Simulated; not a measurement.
Ordered cells of (Sc,La)N on the wurtzite lattice

Small ordered supercells, each relaxed with r2SCAN; x is the share of La. They stand for particular orderings, not for the random alloy. Simulated, non-magnetic, generated structures, which need not be known phases.

LaSc3N4 (P3m1, 8 atoms, coordination lost):
```
CELL_PARAMETERS angstrom
3.79175 0.00000 0.00000
-1.89588 3.28375 0.00000
0.00000 0.00000 10.09912
ATOMIC_POSITIONS crystal
Sc 0.33333 0.66667 0.01675
Sc 0.33333 0.66667 0.45566
Sc 0.66667 0.33333 0.23379
La 0.66667 0.33333 0.72320
N 0.33333 0.66667 0.22032
N 0.33333 0.66667 0.66491
N 0.66667 0.33333 0.44009
N 0.66667 0.33333 0.99528
```

LaScN2 (P3m1, 4 atoms):
```
CELL_PARAMETERS angstrom
3.81986 0.00000 0.00000
-1.90993 3.30810 0.00000
0.00000 0.00000 5.71957
ATOMIC_POSITIONS crystal
Sc 0.33333 0.66667 0.99611
La 0.66667 0.33333 0.47649
N 0.33333 0.66667 0.35227
N 0.66667 0.33333 0.92513
```

LaScN2 (P3m1, 8 atoms, coordination lost):
```
CELL_PARAMETERS angstrom
3.89745 0.00000 0.00000
-1.94873 3.37529 0.00000
0.00000 0.00000 10.88613
ATOMIC_POSITIONS crystal
Sc 0.33333 0.66667 0.01684
La 0.33333 0.66667 0.45892
Sc 0.66667 0.33333 0.21540
La 0.66667 0.33333 0.75769
N 0.33333 0.66667 0.20052
N 0.33333 0.66667 0.69914
N 0.66667 0.33333 0.40576
N 0.66667 0.33333 0.99574
```

d is direct, i indirect.
```tsv
cell	x	volume (Å³/atom)	gap, PBE (eV)	gap, r2SCAN (eV)	gap, HSE06 (eV)
LaSc3N4 (P3m1, 8 atoms, coordination lost)	0.250	15.72	2.05 i (M → K)	2.33 i (M → K)	3.03 i (M → K)
LaScN2 (P3m1, 4 atoms)	0.500	18.07	1.99 i (M → Γ)	2.35 i (M → Γ)	3.01 i (M → Γ)
LaScN2 (P3m1, 8 atoms, coordination lost)	0.500	17.90	1.64 i (K → Γ)	1.97 i (K → Γ)	2.64 i (K → Γ)
```

Problem. Which of the orderings at x = 0.500 has the lowest r2SCAN energy?

Solution. LaScN2 (P3m1, 8 atoms, coordination lost); above it LaScN2 (P3m1, 4 atoms) by 55 meV an atom.

Spin-orbit coupling is left out.

The meshes of the hybrids are coarse, so their gaps aren't converged to the digits shown.

Time and hardware: 15 timed runs behind this (inputs of 4 to 8 atoms) took 4.5 s to 2.6 min of wall time each (median 31 s), on 2 to 4 threads of various AMD EPYC, Arm Neoverse and Intel Xeon processors, plus one NVIDIA H100 GPU for one of the runs. Among them: PBE band structure (3 runs), 4.5 to 18 s each on 2 to 4 threads; HSE06 single point (3 runs), 68 s to 2.6 min each on 2 to 4 threads, plus one NVIDIA H100 GPU for one of the runs. The times give a sense of scale, and aren't a controlled comparison. The hosts were shared, and the program was a development build.
